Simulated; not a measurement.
# Barriers and T(E) in Si/CeO2/NiSi2, part 2 of 5

Is Si/CeO2/NiSi2 a contact for electrons or for holes? The semiconductor is Si diamond(111), undoped, with its far face capped by hydrogen, and the metal is NiSi2 fluorite(111), with CeO2 fluorite(111) between them (whole trilayers). After relaxation the nearest pair at the metal is Si–O at 1.70 Å, along the normal. The common net has a side of 3.861 Å, which strains the semiconductor by -0.2 %, the layer between by +0.0 % and the metal by +0.6 %, against typed lattice constants near PBE's. The first steps treat the bulk crystals alone.

PBE DFT, plane waves, PAW files (the session's first sound run).

So far. Step 2 (Layer spacing of the electrode, 6 atoms, electrode Si …): Little changed from the start: no atom moved by 0.005 Å and no cell edge by 0.1 %.

## Step 4: Relaxation

System of this step: Si/CeO2/NiSi2. The cell holds 21 atoms: 9 Si, 6 O, 3 Ce, 2 Ni and 1 H. Cell: a = 3.861 Å, b = 3.861 Å, c = 38.539 Å, α = 90.0°, β = 90.0°, γ = 120.0°. Vacuum lies along c.

The bonds at the contact set its dipole, and with it the barrier heights, so the interface is relaxed first in a short slab. The dipole correction removes the field between the unlike outer faces.

input.yaml reads:

```yaml
crystal:
  lattice:
    - [3.861, 0.0, 0.0]
    - [-1.9305, 3.343724084, 0.0]
    - [0.0, 0.0, 38.5385969042]
  atoms:
    - { symbol: Si, position: [0.0, 0.0, 0.2075841012] }
    - { symbol: Si, position: [0.33333333, 0.66666667, 0.2280962312] }
    - { symbol: Si, position: [0.33333333, 0.66666667, 0.2896326213] }
    - { symbol: Si, position: [0.66666667, 0.33333333, 0.3101447514] }
    - { symbol: Si, position: [0.66666667, 0.33333333, 0.3716811415] }
    - { symbol: Si, position: [0.0, 0.0, 0.3921932715] }
    - { symbol: O, position: [0.0, 0.0, 0.4394186545] }
    - { symbol: Ce, position: [0.33333333, 0.66666667, 0.4598671149] }
    - { symbol: O, position: [0.66666667, 0.33333333, 0.4803155753] }
    - { symbol: O, position: [0.33333333, 0.66666667, 0.5212124961] }
    - { symbol: Ce, position: [0.66666667, 0.33333333, 0.5416609565] }
    - { symbol: O, position: [0.0, 0.0, 0.5621094169] }
    - { symbol: O, position: [0.66666667, 0.33333333, 0.6030063377] }
    - { symbol: Ce, position: [0.0, 0.0, 0.623454798] }
    - { symbol: O, position: [0.33333333, 0.66666667, 0.6439032584] }
    - { symbol: Si, position: [0.33333333, 0.66666667, 0.6911286415] }
    - { symbol: Ni, position: [0.66666667, 0.33333333, 0.7113860929] }
    - { symbol: Si, position: [0.0, 0.0, 0.7316435444] }
    - { symbol: Si, position: [0.66666667, 0.33333333, 0.7721584473] }
    - { symbol: Ni, position: [0.0, 0.0, 0.7924158988] }
    - { symbol: H, position: [0.0, 0.0, 0.1686620822] }
kpoints:
  mp_grid: { grid: [8, 8, 1] }
scf:
  occupations: { method: fermi_dirac, width: 0.1 }
  max_iter: 150
hamiltonian:
  xc: pbe
efield:
  axis: 3
  dipole_correction: true
relax:
  f_tol: 0.04
  max_steps: 60
output:
  forces: true
```

Command:

```console
$ dft run input.yaml --threads 8 --pin off --max-ram 24576MiB --backend cpu --events-out ev --progress --plain --runs-dir out
```

Numbers of over 12 decimals in the logs are rounded to 6 here.

Output:

```text
band count auto-derived: 100 (N_el = 145.0; filled up to band 73; 94 by the electrons, moments and atoms)
[...]
Crystal: 21 atoms, lattice volume = 497.538 Å³
Basis set: ecut = 420 eV, 9789 PW (Γ), exchange–correlation on 54×54×540 points (8 copies of the dense FFT grid, shifted against one another)
Bands: 100, of which v1, the nominal top of the filled ones, is band 73 counted from 1 (72 counted from 0)
Symmetry: 6 space group operations
[...]
k-points: 10 of 64 (time reversal used)
[...]
SCF iter   1: F=—  HF=-40564.897800 eV  |F-HF|=—  |Δ(HF+E_count)|=         —  Δρ=8.30e-3  dr2=1.83e0  ethr=1.77e-3  p=-0.046 e·Å  D=-1.68e-2 V/Å  ΔV_dip=0.65 eV  dr2_dipole=1.53e-1  V_vac-E_F(+/−)=4.09/3.45 eV  ⟨swp⟩=8.6  Hψ=4901  notcnv=0
efield: sawtooth ramp at fractional position 0.9305 (placed from the atoms, in the widest stretch of the axis that holds none; the zero of the levels goes with the place), width 0.1000; the density the first Hamiltonian is built on has a dipole p = -0.046 e·Å; the dipole correction subtracts the counter field D = -1.68e-2 V/Å, which shifts the + side's vacuum level by +0.65 eV against the − side's; the planar-averaged density in the ramp window peaks in size at 5.9e-5 e/Å³
[...]
SCF iter   2: F=—  HF=-40564.925998 eV  |F-HF|=—  |Δ(HF+E_count)|=   2.82e-2  Δρ=4.28e-3  dr2=3.47e-1  ethr=1.26e-3  p=0.023 e·Å  D=8.29e-3 V/Å  ΔV_dip=-0.32 eV  dr2_dipole=5.37e-3  V_vac-E_F(+/−)=4.00/4.32 eV  ⟨swp⟩=3.7  Hψ=1480  notcnv=0
[...]
SCF iter   8: F=-40564.875189 eV  HF=-40564.875202 eV  |F-HF|=1.31e-5  |Δ(HF+E_count)|=   3.06e-5  Δρ=3.15e-5  dr2=1.59e-5  ethr=2.76e-8  p=-0.022 e·Å  D=-8.11e-3 V/Å  ΔV_dip=0.31 eV  dr2_dipole=6.77e-6  V_vac-E_F(+/−)=4.00/3.69 eV  ⟨swp⟩=3.7  Hψ=3748  notcnv=0
SCF 1 converged in 8 iterations: F = -40564.875189 eV  dr2 = 1.59e-5
[...]
relax step   1: F+E_penalty+E_count = -40564.87518907 eV  Δ(F+E_penalty+E_count) = +0.000e0 eV  max|allowed force component| = 3.118e0 eV/Å  Δτ_max = 0.0000 Å  (8 SCF iters, dr2 threshold 4.00e-5 eV, accepted)
[...]
SCF iter   1: F=—  HF=-40565.796484 eV  |F-HF|=—  |Δ(HF+E_count)|=         —  Δρ=1.98e-2  dr2=3.65e0  ethr=2.51e-3  p=-0.022 e·Å  D=-8.11e-3 V/Å  ΔV_dip=0.31 eV  dr2_dipole=6.13e-2  V_vac-E_F(+/−)=3.97/3.66 eV  ⟨swp⟩=1.0  Hψ=4235  notcnv=0
efield: sawtooth ramp at fractional position 0.9305 (handed on by an earlier solve), width 0.1000; the density the first Hamiltonian is built on has a dipole p = -0.022 e·Å; the dipole correction subtracts the counter field D = -8.11e-3 V/Å, which shifts the + side's vacuum level by +0.31 eV against the − side's; the planar-averaged density in the ramp window peaks in size at 9.9e-6 e/Å³
[...]
SCF iter   2: F=—  HF=-40565.673785 eV  |F-HF|=—  |Δ(HF+E_count)|=   1.23e-1  Δρ=1.13e-2  dr2=1.41e0  ethr=2.51e-3  p=-0.028 e·Å  D=-1.01e-2 V/Å  ΔV_dip=0.39 eV  dr2_dipole=2.34e-1  V_vac-E_F(+/−)=4.20/3.81 eV  ⟨swp⟩=2.6  Hψ=2006  notcnv=0
[...]
SCF iter   9: F=-40565.592006 eV  HF=-40565.592007 eV  |F-HF|=1.01e-6  |Δ(HF+E_count)|=   3.23e-6  Δρ=3.53e-5  dr2=7.35e-6  ethr=6.90e-8  p=-0.018 e·Å  D=-6.46e-3 V/Å  ΔV_dip=0.25 eV  dr2_dipole=1.49e-6  V_vac-E_F(+/−)=4.19/3.94 eV  ⟨swp⟩=3.0  Hψ=3812  notcnv=0
SCF 2 converged in 9 iterations: F = -40565.592006 eV  dr2 = 7.35e-6
relax step   2: F+E_penalty+E_count = -40565.59200584 eV  Δ(F+E_penalty+E_count) = -7.168e-1 eV  max|allowed force component| = 1.681e0 eV/Å  Δτ_max = 0.1954 Å  (9 SCF iters, dr2 threshold 1.00e-4 eV, accepted)
[...]
SCF iter   8: F=-40565.886428 eV  HF=-40565.886437 eV  |F-HF|=9.14e-6  |Δ(HF+E_count)|=   8.51e-6  Δρ=5.60e-5  dr2=2.76e-5  ethr=6.90e-8  p=-0.020 e·Å  D=-7.41e-3 V/Å  ΔV_dip=0.29 eV  dr2_dipole=7.95e-8  V_vac-E_F(+/−)=4.33/4.04 eV  ⟨swp⟩=3.7  Hψ=4243  notcnv=0
SCF 3 converged in 8 iterations: F = -40565.886428 eV  dr2 = 2.76e-5
relax step   3: F+E_penalty+E_count = -40565.88642783 eV  Δ(F+E_penalty+E_count) = -2.944e-1 eV  max|allowed force component| = 6.271e-1 eV/Å  Δτ_max = 0.1933 Å  (8 SCF iters, dr2 threshold 1.00e-4 eV, accepted)
[...]
relax step   4: F+E_penalty+E_count = -40565.93544526 eV  Δ(F+E_penalty+E_count) = -4.902e-2 eV  max|allowed force component| = 4.606e-1 eV/Å  Δτ_max = 0.1361 Å  (8 SCF iters, dr2 threshold 5.47e-5 eV, accepted)
[...]
relax step   5: F+E_penalty+E_count = -40565.96621273 eV  Δ(F+E_penalty+E_count) = -3.077e-2 eV  max|allowed force component| = 1.312e-1 eV/Å  Δτ_max = 0.0730 Å  (7 SCF iters, dr2 threshold 2.95e-5 eV, accepted)
[...]
relax step   6: F+E_penalty+E_count = -40565.97004241 eV  Δ(F+E_penalty+E_count) = -3.830e-3 eV  max|allowed force component| = 1.449e-1 eV/Å  Δτ_max = 0.0460 Å  (10 SCF iters, accepted)
[...]
relax step   7: F+E_penalty+E_count = -40565.97168568 eV  Δ(F+E_penalty+E_count) = -1.643e-3 eV  max|allowed force component| = 4.872e-2 eV/Å  Δτ_max = 0.0241 Å  (8 SCF iters, dr2 threshold 1.70e-6 eV, accepted)
SCF iter   1: F=—  HF=-40565.971868 eV  |F-HF|=—  |Δ(HF+E_count)|=         —  Δρ=4.03e-4  dr2=1.84e-3  ethr=1.03e-5  p=-0.039 e·Å  D=-1.42e-2 V/Å  ΔV_dip=0.55 eV  dr2_dipole=2.41e-5  V_vac-E_F(+/−)=4.47/3.92 eV  ⟨swp⟩=2.2  Hψ=1967  notcnv=0
[...]
SCF iter   7: F=-40565.971879 eV  HF=-40565.971879 eV  |F-HF|=1.25e-7  |Δ(HF+E_count)|=   3.78e-7  Δρ=3.13e-6  dr2=8.98e-8  ethr=6.90e-11  p=-0.039 e·Å  D=-1.42e-2 V/Å  ΔV_dip=0.55 eV  dr2_dipole=1.92e-8  V_vac-E_F(+/−)=4.47/3.92 eV  ⟨swp⟩=5.1  Hψ=4009  notcnv=0
[...]
SCF 8 converged in 7 iterations: F = -40565.971879 eV  dr2 = 8.98e-8
relax step   8: F+E_penalty+E_count = -40565.97187935 eV  Δ(F+E_penalty+E_count) = -1.937e-4 eV  max|allowed force component| = 6.785e-3 eV/Å  Δτ_max = 0.0055 Å  (7 SCF iters, accepted)
SCF converged after 7 iterations
Free energy (F): -40565.971879 eV
[...]
Internal energy: -40565.356861 eV  (E = F + TS)
E sigma→0 (E₀):  -40565.664370 eV
Entropy (-TS):   -0.615018 eV (-29.287 meV/atom)
Fermi energy:    5.214748 eV
Dipole field:    D = -0.014339 V/Å  (p = -0.039425 e·Å, saw-weighted, corrected)
Work function:   Φ+ = 4.4686 eV   Φ− = 3.9162 eV
Levels:          The Fermi level and band energies are counted from a zero that moves with the ramp; work functions are not
Vacuum region:   at the solve's end the planar-averaged density reaches 1.29e-5 e/Å³ inside the ramp window [0.9046, 0.0565] (bound 1e-5 e/Å³); by the running means of the window's planes the mean density over a ramp is at most 1.24e-5 e/Å³, which is held to the bound (the quickstart, § The vacuum guard, A window that rings)
[...]
--- Forces (eV/Å), atoms counted from 1 ---
  atom   1  Si     0.00000000    -0.00000000     0.00045534
  atom   2  Si     0.00000000     0.00000000     0.00003261
  atom   3  Si     0.00000000    -0.00000000     0.00090483
  atom   4  Si     0.00000000     0.00000000    -0.00082214
  atom   5  Si     0.00000000    -0.00000000     0.00148455
  atom   6  Si     0.00000000     0.00000000     0.00168248
  atom   7  O      0.00000000    -0.00000000    -0.00335818
  atom   8  Ce     0.00000000    -0.00000000     0.00084310
  atom   9  O     -0.00000000     0.00000000    -0.00274958
  atom  10  O      0.00000000    -0.00000000     0.00010476
  atom  11  Ce     0.00000000    -0.00000000     0.00526671
  atom  12  O      0.00000000     0.00000000    -0.00204512
  atom  13  O      0.00000000    -0.00000000    -0.00549810
  atom  14  Ce     0.00000000     0.00000000     0.00678688
  atom  15  O     -0.00000000     0.00000000     0.00118972
  atom  16  Si    -0.00000000     0.00000000    -0.00582120
  atom  17  Ni     0.00000000    -0.00000000     0.00063632
  atom  18  Si     0.00000000     0.00000000    -0.00015974
  atom  19  Si     0.00000000    -0.00000000     0.00209409
  atom  20  Ni     0.00000000    -0.00000000     0.00011142
  atom  21  H      0.00000000     0.00000000    -0.00110389
  max |Σ_I F_I| component: 3.48e-5 eV/Å
--- Relaxed structure (8 steps of the walk, 8 accepted, 0 SCFs on fresh bases) ---
  F+E_penalty+E_count = -40565.97187935 eV   max|allowed force component| = 6.785e-3 eV/Å
  atoms:
    - { symbol: Si, position: [1.873184211890966e-17, -3.1720657842740286e-17, 0.201827] }
    - { symbol: Si, position: [0.333333, 0.666667, 0.221555] }
    - { symbol: Si, position: [0.333333, 0.666667, 0.282865] }
    - { symbol: Si, position: [0.666667, 0.333333, 0.303071] }
    - { symbol: Si, position: [0.666667, 0.333333, 0.364438] }
    - { symbol: Si, position: [1.7049144302285262e-17, -3.1720657842740286e-17, 0.385122] }
    - { symbol: O, position: [1.2601169045904335e-17, -3.1720657842740286e-17, 0.428871] }
    - { symbol: Ce, position: [0.333333, 0.666667, 0.462654] }
    - { symbol: O, position: [0.666667, 0.333333, 0.477854] }
    - { symbol: O, position: [0.333333, 0.666667, 0.521103] }
    - { symbol: Ce, position: [0.666667, 0.333333, 0.544003] }
    - { symbol: O, position: [3.0648241449920106e-17, -3.172065784274013e-17, 0.565665] }
    - { symbol: O, position: [0.666667, 0.333333, 0.608027] }
    - { symbol: Ce, position: [2.810894854157543e-17, -3.1720657842742776e-17, 0.625026] }
    - { symbol: O, position: [0.333333, 0.666667, 0.654605] }
    - { symbol: Si, position: [0.333333, 0.666667, 0.698801] }
    - { symbol: Ni, position: [0.666667, 0.333333, 0.720503] }
    - { symbol: Si, position: [3.249566390006412e-17, -3.17206578427403e-17, 0.736643] }
    - { symbol: Si, position: [0.666667, 0.333333, 0.781130] }
    - { symbol: Ni, position: [2.9567850223713734e-17, -3.1720657842740286e-17, 0.795127] }
    - { symbol: H, position: [1.8578786419872458e-17, -3.1720657842740286e-17, 0.162786] }
```

Elapsed: 66 s, on 8 threads of Arm Neoverse V1, shared host; peak memory 2.2 GiB.

This run has no spin polarisation although its electron count is odd.

Relaxation path:

| step | energy less that of the first step (eV) | largest force component (eV/Å) |
| --- | --- | --- |
| 1 | 0.0000 | 3.1178 |
| 2 | -0.7168 | 1.6807 |
| 3 | -1.0112 | 0.6271 |
| 4 | -1.0603 | 0.4606 |
| 5 | -1.0910 | 0.1312 |
| 6 | -1.0949 | 0.1449 |
| 7 | -1.0965 | 0.0487 |
| 8 | -1.0967 | 0.0068 |

Forces are held to the 6 operations that the run works with; a distortion that breaks them can't arise in this run.

The atoms that moved most (Å):

| atom | dx | dy | dz | length |
| --- | --- | --- | --- | --- |
| O15 | 0.000 | 0.000 | 0.412 | 0.412 |
| O7 | 0.000 | 0.000 | -0.406 | 0.406 |
| Ni17 | 0.000 | 0.000 | 0.351 | 0.351 |
| Si19 | 0.000 | 0.000 | 0.346 | 0.346 |
| Si16 | 0.000 | 0.000 | 0.296 | 0.296 |
| Si5 | 0.000 | 0.000 | -0.279 | 0.279 |
| Si4 | 0.000 | 0.000 | -0.273 | 0.273 |
| Si6 | 0.000 | 0.000 | -0.273 | 0.273 |

Numbers from this step:

| Quantity | Value |
| --- | --- |
| free energy | -40565.9719 eV |
| Fermi energy | 5.215 eV |

The largest force component on a free atom ends at 0.0068 eV/Å. At one or more of this run's solves the program warned of density in the dipole ramp over its bound, where dipole, forces and levels can be off.

(Continued in part 3 of 5.)

[Logs are printed without paths, hosts, clocks, repeated set-up lines and the standing remarks that a program may print on its own settings, such as how far it seeks lower states.]

[Hosts, paths, dates, database ids (printed as entryN), source tags and the programs' standing remarks are cut or masked in the printed files.]
